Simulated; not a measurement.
An input:

```yaml
crystal:
  lattice:
    - [-3.0252426644, 3.4392382796, 1.3867136532]
    - [3.4392382796, -3.0252426644, 1.3867136532]
    - [1.9858911334, 1.9858911334, -0.6284799256]
  atoms:
    - { symbol: Ag, position: [0.0090746127, 0.9909253873, 1.0] }
    - { symbol: Ag, position: [0.7409253873, 0.2590746127, 0.5] }
hamiltonian:
  xc: blyp
  pseudopotentials:
    kind: paw
    paw:
      Ag: "pseudopotentials/Ag.paw"
basis:
  ecutwfc: 420
  fft_grid_basis: typed
kpoints:
  mp_grid: { grid: [13, 13, 12], shift: [0, 0, 0] }
magnetization:
  spin_polarized: false
scf:
  occupations: { method: fermi_dirac, width: 0.1 }
  lower_state_search: "off"
output:
  stress: true
```

Output

```
Engine: dft, aarch64-unknown-linux-gnu
Pseudopotentials: kind: paw
Pseudopotential: Ag, paw, valence charge 19, recommended cutoff 420 eV (normal) 
Functional definition: BLYP
  parameter beta = 0.0042
  parameter a = 0.04918
  parameter b = 0.132
  parameter c = 0.2533
  parameter d = 0.349
  exchange = b88_x(beta = beta)
  correlation = lyp_c(a = a, b = b, c = c, d = d)
Crystal: 2 atoms, lattice volume = 37.287 Å³
Basis set: ecut = 420 eV, 727 PW (Γ), exchange–correlation on 64×64×40 points (8 copies of the dense FFT grid, shifted against one another)
Bands: 23, of which v1, the nominal top of the filled ones, is band 19 counted from 1 (18 counted from 0)
Symmetry: 4 space group operations
Space group: C2/c (ITA 15), of the structure as read, at distance tolerance 3.3e-5 Å
k-points: 553 of 2028
Non-local potential: Ag, projectors of the file, l = 0: 3, l = 1: 2, l = 2: 2, l = 3: 1
PAW form: soft (Blöchl's): semilocal exchange-correlation on the pseudo side does not see the compensation charge
PAW frozen core: Ag, regenerated for the run's functional, and the local potential with it (the file was generated under x = pbe(κ = 0.804, μ = 0.2195149727645171), c = pbe(β = 0.06672455060314922))
PAW one-centre angular grid: Ag, 590 points (default); XC on 64 Gauss nodes
Initial density: superposition of atomic densities (neutral atoms: chi_scale 0, normalization atom), corrected by the library's trained network
Initial wavefunctions: pseudopotential atomic-orbital guess
Functional: x = b88, c = lyp
SCF iter   1: F=—  HF=-15211.331787 eV  |F-HF|=—  |Δ(HF+E_count)|=         —  Δρ=5.05e-3  dr2=7.83e-3  ethr=1.77e-3  ⟨swp⟩=4.7  Hψ=47101  notcnv=0
SCF iter   2: F=—  HF=-15211.332198 eV  |F-HF|=—  |Δ(HF+E_count)|=   4.11e-4  Δρ=3.03e-3  dr2=2.80e-3  ethr=2.06e-5  ⟨swp⟩=1.4  Hψ=18092  notcnv=0
SCF iter   3: F=—  HF=-15211.332620 eV  |F-HF|=—  |Δ(HF+E_count)|=   4.22e-4  Δρ=7.75e-4  dr2=2.71e-4  ethr=7.38e-6  ⟨swp⟩=1.7  Hψ=16952  notcnv=0
SCF iter   4: F=—  HF=-15211.332712 eV  |F-HF|=—  |Δ(HF+E_count)|=   9.22e-5  Δρ=2.91e-4  dr2=2.55e-5  ethr=7.14e-7  ⟨swp⟩=2.0  Hψ=18533  notcnv=0
SCF iter   5: F=—  HF=-15211.332745 eV  |F-HF|=—  |Δ(HF+E_count)|=   3.34e-5  Δρ=8.61e-5  dr2=3.31e-6  ethr=6.72e-8  ⟨swp⟩=2.1  Hψ=19297  notcnv=0
SCF iter   6: F=—  HF=-15211.332746 eV  |F-HF|=—  |Δ(HF+E_count)|=   7.91e-7  Δρ=2.06e-5  dr2=2.18e-7  ethr=8.70e-9  ⟨swp⟩=2.0  Hψ=18512  notcnv=0
SCF iter   7: F=-15211.332746 eV  HF=-15211.332746 eV  |F-HF|=9.09e-12  |Δ(HF+E_count)|=   1.97e-8  Δρ=3.98e-6  dr2=8.02e-9  ethr=2.63e-10  ⟨swp⟩=4.0  Hψ=42082  notcnv=0
SCF 1 converged in 7 iterations: F = -15211.332746 eV  dr2 = 8.02e-9
SCF converged after 7 iterations
Free energy (F): -15211.332746 eV
Harris-Foulkes:  -15211.332746 eV  (|F-HF|=9.09e-12)
Internal energy: -15211.314974 eV  (E = F + TS)
E sigma→0 (E₀):  -15211.323860 eV
Entropy (-TS):   -0.017772 eV (-8.886 meV/atom)
Fermi energy:    15.970241 eV
--- Per-component energies (eV) ---
  E_band       = -518.820054
  E_kinetic    = 1056.491976
  E_local      = -4758.127940  (includes V_loc(G=0)·N_el)
  E_nonlocal   = 155.843655
  E_hartree    = 2153.938161
  E_xc         = -365.196731
  E_vxc        = -462.876282  (∫ρ·V_xc dr)
  E_paw        = -7839.645353  (= ΣΔE_a)
  E_vpaw       = -818.028237  (= ΣTr[D̂ρ^β])
  E_aug_tail   = 0.000576  (compensation charges beyond the density's cutoff)
  E_ewald      = -5614.786721
  E_core_change = 0.167401  (= ΣΔE_core)
  E_smearing   = -0.017772  (= −TS)
  E_closure    = 0.000000  (closes the sum)
  Σ components = -15211.332746   (vs F -15211.332746, Δ=0.00e0)
--- Stress (GPa, compression-positive) ---
        6.949027       0.033574      -0.112027
        0.033574       6.949027      -0.112027
       -0.112027      -0.112027       6.198531
  P = ⅓ Tr σ = 6.6989 GPa (66.989 kbar)
```

Command:

```sh
dft run input.yaml --threads 2 --pin off --max-ram 5120MiB --backend cpu --events-out ev --progress --plain --runs-dir out
```

On 2 threads of Arm Neoverse V2 (shared host) this took about 8.8 s of wall time and 17 s of CPU time.
